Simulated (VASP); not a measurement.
Here is a VASP 6.6.1 calculation.

File POSCAR:

```
CaSe
1.0
    0.1198152879      3.3124682791      3.3124682791
    3.3124682791      0.1198152879      3.3124682791
    3.3124682791      3.3124682791      0.1198152879
Ca Se
1 1
Direct
    0.0037716258      0.0037716258      0.0037716258
    0.2462283742      0.2462283742      0.2462283742
```

INCAR.step1

```
SYSTEM = CaSe
ALGO = Normal ; EDIFF = 1E-5
ENCUT = 520 ; GGA = PE
ISIF = 2 ; ISMEAR = 0
LASPH = .True. ; LREAL = .False.
LWAVE = .True. ; NBANDS = 15
NELM = 100 ; PREC = Accurate
SIGMA = 0.01
```

Contents of INCAR.step2:

```
SYSTEM = CaSe
ALGO = Normal ; EDIFF = 1E-6
ENCUT = 520 ; GGA = PE
HFSCREEN = 0.2079 ; ISIF = 2
ISMEAR = 0 ; ISTART = 1
LASPH = .True. ; LCHARG = .True.
LELF = .True. ; LHFCALC = .True.
LREAL = .False. ; LVHAR = .True.
LWAVE = .False. ; NBANDS = 15
NELM = 100 ; PREC = Accurate
PRECFOCK = Normal ; SIGMA = 0.01
```

Contents of KPOINTS:

```
k-points
0
Gamma
  4 4 4
  0 0 0
```

Potentials or basis: VASP PAW PBE potentials, release 64 (Ca_sv, Se).

Command:

```console
$ cat potpaw_PBE.64/Ca_sv/POTCAR potpaw_PBE.64/Se/POTCAR > POTCAR
$ cp INCAR.step1 INCAR
$ mpirun -np 1 vasp_std > vasp.out
$ cp INCAR.step2 INCAR
$ mpirun -np 1 vasp_std > vasp.out
```

(1) What does it give for the largest force?

(2) Predict the pressure.

(3) Estimate the band gap on the k mesh.

Answers

(1) 0.004 eV/Å.

(2) 1.2 GPa.

(3) 4.03 eV, indirect (least direct gap 4.15 eV).

Caveat: the k mesh is coarse (spacing up to 0.42 Å⁻¹), so the values aren't converged, least of all with exact exchange; the PAW data sets were made with another functional, which shifts forces and pressure a little.

Run time: the HSE06 single point behind this (2 atoms in its input) took 27 min of wall time on one MPI rank of Intel Xeon Platinum 8375C (Ice Lake). The host was shared with other jobs.
